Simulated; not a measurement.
All numbers below come from an electronic-structure code, DFT PBE, scalar-relativistic, plane waves, PAW. Settings: cutoff 420 eV, Γ-centred meshes spaced at most about 0.3 Å⁻¹, and about 0.25 Å⁻¹ or finer for metals (2π included), Gaussian smearing. Spin is collinear in cells that carry moments; the others ran without spin or lost their moments.

Each guess is relaxed in cell and atoms at zero pressure, on a coarse mesh first where it starts far from rest and then on a converged one. The steps can't lower the symmetry of the start, but it can rise. Energies are static (0 K, no zero-point motion).

Two unrelaxed guesses for VMo2S6:

A. (collinear spin from parallel moments)

Space group P-3m1 (No. 164). a = 3.147 Å, b = 3.147 Å, c = 22.325 Å, α = 90.00°, β = 90.00°, γ = 120.00°
| atom | site | symmetry | x | y | z |
| --- | --- | --- | --- | --- | --- |
| V | 1b | -3m. | 0.0000 | 0.0000 | 0.5000 |
| Mo | 2d | 3m. | 0.3333 | 0.6667 | 0.8333 |
| S | 2d | 3m. | 0.6667 | 0.3333 | 0.7679 |
| S | 2c | 3m. | 0.0000 | 0.0000 | 0.1012 |
| S | 2d | 3m. | 0.3333 | 0.6667 | 0.4346 |

B. (collinear spin from parallel moments)

Space group P-31m (No. 162). a = 5.954 Å, b = 5.954 Å, c = 6.238 Å, α = 90.00°, β = 90.00°, γ = 120.00°
```
atom  site  symmetry       x       y       z
   V    1a      -3.m  0.0000  0.0000  0.0000
  Mo    2c       3.2  0.3333  0.6667  0.0000
   S    6k       ..m  0.6667  0.0000  0.7606
```

Question: Do they relax into the same structure? If not, which is lower?

Answer: No. B ends lower, by 15 meV/atom. A: P-3m1 at 21.3 Å³/atom → P-3m1 at 21.7 Å³/atom; B: P-31m at 21.3 Å³/atom → P-31m at 20.3 Å³/atom. Counting S atoms around Mo and V (those within 1.25 times the shortest such distance or 1.15 times the sum of covalent radii), the end of A and the end of B both have V 6, Mo 6. End of A. Conventional cell: a = 3.187 Å, c = 22.234 Å. V is surrounded by 6 S at 2.35 Å; Mo is surrounded by 6 S at 2.43 Å; around S on its first site lie 3 Mo at 2.43 Å; 2 more sites not described. End of B. Conventional cell: a = 5.512 Å, c = 6.931 Å. V has 6 S at 2.36 Å and 6 Mo at 3.18 Å; Mo has 6 S at 2.42 Å, 3 Mo at 3.18 Å and 3 V at 3.18 Å; around S lie 1 V at 2.36 Å and 2 Mo at 2.42 Å.

Ends held by symmetry can be saddle points. Neither end is the lowest form computed: that has space group P-62m (No. 189) and lies 156 meV/atom below the better end. The k mesh leaves some 4 meV/atom of noise in the energy of each metallic cell. No dispersion correction is applied, so the spacing and binding between layers, chains or molecules are poorly described (P-31m, P-3m1), and this can change margins and order among such cells. In P-31m an odd number of electrons in the primitive cell allows no gap without spin; a larger cell or a magnetic state could open one. No Hubbard U is applied to the 3d shell of V. Another magnetic order may lie lower. Some structure types and database cells were kept out of the candidates from the start, so a known form may be missing.
